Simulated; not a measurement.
Level of theory: DFT PBE, scalar-relativistic, plane waves, PAW. Settings: cutoff 420 eV, Γ-centred meshes spaced at most about 0.3 Å⁻¹, and about 0.25 Å⁻¹ or finer for metals (2π included), Gaussian smearing. No spin polarisation.

Each guess is relaxed in cell and atoms at zero pressure, on a coarse mesh first where it starts far from rest and then on a converged one. The steps can't lower the symmetry of the start, but it can rise. Energies are static (0 K, no zero-point motion).

Two unrelaxed guesses for BaTlH₃:

Guess 1.

```cif
data_structure
_symmetry_space_group_name_H-M 'Pm-3m'
_symmetry_Int_Tables_number 221
_cell_length_a 4.6441
_cell_length_b 4.6441
_cell_length_c 4.6441
_cell_angle_alpha 90.000
_cell_angle_beta 90.000
_cell_angle_gamma 90.000
_cell_volume 100.16
loop_
_atom_site_label
_atom_site_type_symbol
_atom_site_symmetry_multiplicity
_atom_site_Wyckoff_symbol
_atom_site_fract_x
_atom_site_fract_y
_atom_site_fract_z
_atom_site_occupancy
Ba1 Ba 1 b 0.50000 0.50000 0.50000 1
Tl1 Tl 1 a 0.00000 0.00000 0.00000 1
H1 H 3 c 0.00000 0.50000 0.50000 1
```

Guess 2.

```cif
data_structure
_symmetry_space_group_name_H-M 'Pm-3m'
_symmetry_Int_Tables_number 221
_cell_length_a 4.4212
_cell_length_b 4.4212
_cell_length_c 4.4212
_cell_angle_alpha 90.000
_cell_angle_beta 90.000
_cell_angle_gamma 90.000
_cell_volume 86.42
loop_
_atom_site_label
_atom_site_type_symbol
_atom_site_symmetry_multiplicity
_atom_site_Wyckoff_symbol
_atom_site_fract_x
_atom_site_fract_y
_atom_site_fract_z
_atom_site_occupancy
Ba1 Ba 1 a 0.00000 0.00000 0.00000 1
Tl1 Tl 1 b 0.50000 0.50000 0.50000 1
H1 H 3 c 0.50000 0.50000 0.00000 1
```

Question: Which guess leads to the lower structure, and by how much?

Answer: Guess 2 ends lower, by 33 meV/atom. Guess 1: Pm-3m at 20.0 Å³/atom → Pm-3m (cubic perovskite type) at 25.6 Å³/atom; Guess 2: Pm-3m at 17.3 Å³/atom → Pm-3m (cubic perovskite type) at 18.2 Å³/atom. Counting H atoms around Ba and Tl (those within 1.25 times the shortest such distance or 1.15 times the sum of covalent radii; the shortest distance is added where it is long for a bond), the end of guess 1 has Ba 6, Tl 12 from 3.6 Å and the end of guess 2 has Ba 12, Tl 6. End of guess 1. Conventional cell: a = 5.040 Å. Ba has 6 H at 2.52 Å; around Tl lie 12 H at 3.56 Å (long contacts); around H lie 2 Ba at 2.52 Å, 4 Tl at 3.56 Å and 8 H at 3.56 Å. End of guess 2. Conventional cell: a = 4.500 Å. Around Ba lie 12 H at 3.18 Å and 8 Tl at 3.90 Å; around Tl lie 6 H at 2.25 Å and 8 Ba at 3.90 Å; around H lie 2 Tl at 2.25 Å, 4 Ba at 3.18 Å and 8 H at 3.18 Å.

Ends held by symmetry can be saddle points. Even the lowest of the cells shown lies +0.06 eV/atom against the elements. Spin–orbit coupling, which can matter for Tl, is left out. With hydrogen, zero-point motion can shift such differences by 10 meV/atom or more. Some candidate types were left out of the draw beforehand, so a known form may be missing.
